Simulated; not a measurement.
Method: DFT PBE, scalar-relativistic, plane waves, PAW. All cells share a 420 eV cutoff and Γ-centred k meshes spaced at most about 0.3 Å⁻¹ (about 0.25 or finer for metals, 2π included). No spin polarisation.

Each guess is relaxed in cell and atoms at zero pressure, on a coarse mesh first where it starts far from rest and then on a converged one. The steps can't lower the symmetry of the start, but it can rise. Energies are static (0 K, no zero-point motion).

Two unrelaxed guesses for SiSe4:

A.

```yaml
crystal:
  lattice:
    - [-3.55323, 3.55323, 2.21299]
    - [3.55323, -3.55323, 2.21299]
    - [3.55323, 3.55323, -2.21299]
  atoms:
    - { symbol: Si, position: [0.00000, 0.00000, 0.00000] }
    - { symbol: Se, position: [0.60000, 0.20000, 0.80000] }
    - { symbol: Se, position: [0.80000, 0.60000, 0.40000] }
    - { symbol: Se, position: [0.40000, 0.80000, 0.20000] }
    - { symbol: Se, position: [0.20000, 0.40000, 0.60000] }
```

B.

```yaml
crystal:
  lattice:
    - [3.94829, -4.14598, 0.00000]
    - [3.94829, 4.14598, 0.00000]
    - [0.00000, 0.00000, 3.54544]
  atoms:
    - { symbol: Si, position: [0.00000, 0.00000, 0.00000] }
    - { symbol: Se, position: [0.81060, 0.18940, 0.50000] }
    - { symbol: Se, position: [0.18940, 0.81060, 0.50000] }
    - { symbol: Se, position: [0.28520, 0.28520, 0.00000] }
    - { symbol: Se, position: [0.71480, 0.71480, 0.00000] }
```

Task: Which guess leads to the lower structure, and by how much?

Result: B ends lower, by 57 meV/atom. A: I4/m at 22.4 Å³/atom → I4/m at 26.7 Å³/atom; B: Cmmm at 23.2 Å³/atom → Cmmm at 21.8 Å³/atom. Counting Se atoms around Si (those within 1.25 times the shortest such distance or 1.15 times the sum of covalent radii, 1.27 where that leaves under three), the end of A has Si 4 and the end of B has Si 6. The end of A holds Se–Se chains (shortest 2.59 Å); in the end of B the shortest Se–Se distance is 3.23 Å. End of A. Conventional cell: a = 7.555 Å, c = 4.681 Å. Si is surrounded by 4 Se at 2.43 Å; Se has 1 Si at 2.43 Å and 2 Se at 2.59 Å. End of B. Conventional cell: a = 7.481 Å, b = 8.632 Å, c = 3.383 Å. Around Si lie 6 Se at 2.40–2.44 Å; Se on a site of symmetry 2mm is surrounded by 2 Si at 2.44 Å; around Se on a site of symmetry m2m lies 1 Si at 2.40 Å.

Ends held by symmetry can be saddle points. Neither end is the lowest form computed: that has space group I-43m (No. 217) and lies 1 meV/atom below the better end. Even the lowest of the cells shown lies +0.22 eV/atom against the elements. No dispersion correction is applied, so the spacing and binding between layers, chains or molecules are poorly described (Cmmm), and this can change margins and order among such cells. Some candidate types were left out of the draw beforehand, so a known form may be missing.
